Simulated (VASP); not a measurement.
## From an unnamed-code input to VASP: CdTe (strained zincblende)

Unnamed-code input

```yaml
crystal:
  lattice:
    - [-0.0790469183, 3.2799551172, 3.2799551172]
    - [3.2799551172, -0.0790469183, 3.2799551172]
    - [3.2009081989, 3.2009081989, 0.0]
  atoms:
    - { symbol: Cd, position: [-0.0047450129, -0.0047450129, 0.0047450129] }
    - { symbol: Te, position: [0.2547450129, 0.2547450129, 0.2452549871] }
kpoints:
  mp_grid: { grid: [6, 6, 6] }
  band_path:
    path:
      - [0.0, 0.0, 0.0]
      - [-0.5, -0.5, 0.0]
      - [-0.375, -0.375, 0.25]
      - [-0.375, 0.0, 0.375]
      - [0.0, 0.0, 0.5]
      - [-0.5, -0.25, 0.25]
    npoints: 1
hamiltonian:
  xc: pbe
scf:
  occupations: { method: fermi_dirac, width: 0.02 }
  n_extra_bands: 4
output:
  forces: true
  stress: true
  eigenvalues: true
```

**Question.** Write VASP inputs for this cell and level of theory.

**Answer.** 

INCAR

```
LWAVE = .FALSE.
LCHARG = .FALSE.
PREC = Accurate
ISIF = 2
GGA = PE
NELM = 120
LASPH = .TRUE.
IBRION = -1
ENCUT = 520
LREAL = .FALSE.
NSW = 0
ISMEAR = -1
EDIFF = 1E-7
NBANDS = 16
SIGMA = 0.02
```

KPOINTS

```
KPOINTS created by Atomic Simulation Environment
0
Gamma
6 6 6
0 0 0
```

KPOINTS_OPT

```
special points
6
Reciprocal
0.0000000000 0.0000000000 0.0000000000 1
-0.5000000000 -0.5000000000 0.0000000000 1
-0.3750000000 -0.3750000000 0.2500000000 1
-0.3750000000 0.0000000000 0.3750000000 1
0.0000000000 0.0000000000 0.5000000000 1
-0.5000000000 -0.2500000000 0.2500000000 1
```

POSCAR

```
Cd Te
 1.0000000000000000
    -0.0790469183000000    3.2799551172000001    3.2799551172000001
     3.2799551172000001   -0.0790469183000000    3.2799551172000001
     3.2009081989000001    3.2009081989000001    0.0000000000000000
 Cd  Te
   1   1
Cartesian
  0.0000000000000000 -0.0000000000000000 -0.0311268585217156
  1.6004540994499998  1.6004540994499998  1.6711044171217155
```

VASP ran with the recommended PBE PAW datasets (18 valence electrons in the cell). Other inputs would serve too.

```json
{"": "gap between bands v and c", "unnamed code": "0.53 eV", "VASP": "0.53 eV"}
{"": "least direct gap", "unnamed code": "0.53 eV", "VASP": "0.53 eV"}
{"": "pressure", "unnamed code": "1.0 GPa", "VASP": "1.1 GPa"}
```

Datasets and cutoffs are each program's own. VASP's cell holds 18 valence electrons and the unnamed code's 36. The unnamed code's stress includes a Pulay correction; VASP's doesn't.

Cost: the PBE single point behind this (2 atoms in its input) needed 21 s on one MPI rank of Intel Xeon 6975P-C. Launch command: `mpirun -np 1 vasp_std`. The host was shared with other jobs, which can slow a run.
